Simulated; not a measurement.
**Structure optimisation: yttrium, fcc**

These are results of DFT, PBE, plane waves (420 eV) with PAW, scalar-relativistic, not measurements.

k-point mesh 11×11×11, Fermi-Dirac smearing 0.1 eV, no spin polarisation. Cell and atoms relax.

Starting structure:

```yaml
crystal:
  lattice:
    - [0.00000, 2.54612, 2.54612]
    - [2.54612, 0.00000, 2.54612]
    - [2.54612, 2.54612, 0.00000]
  atoms:
    - { symbol: Y, position: [0.00000, 0.00000, 0.00000] }
```

Question: What cell does the relaxation end in?

Answer: Fm-3m with a = 5.070 Å; 32.58 Å³ per atom against 33.01 at the start (-1.3 %).

Question: How much energy does the relaxation gain?

Answer: 0.7 meV per atom.

Path of the relaxation (the plane waves are chosen anew near the end, which can shift the energy a little):

```json
{"step": "0", "E − E(final) (meV/atom)": "0.66", "V (Å³/atom)": "33.012", "P (GPa)": "-0.49", "max force (eV/Å)": "0.000"}
{"step": "1", "E − E(final) (meV/atom)": "0.00", "V (Å³/atom)": "32.634", "P (GPa)": "-0.06", "max force (eV/Å)": "0.000"}
{"step": "2", "E − E(final) (meV/atom)": "-0.01", "V (Å³/atom)": "32.584", "P (GPa)": "0.00", "max force (eV/Å)": "0.000"}
{"step": "3", "E − E(final) (meV/atom)": "0.00", "V (Å³/atom)": "32.584", "P (GPa)": "0.00", "max force (eV/Å)": "0.000"}
```

The PBE relaxation behind this took 6.1 s of wall time on one thread (processor not recorded). The program was a development build.
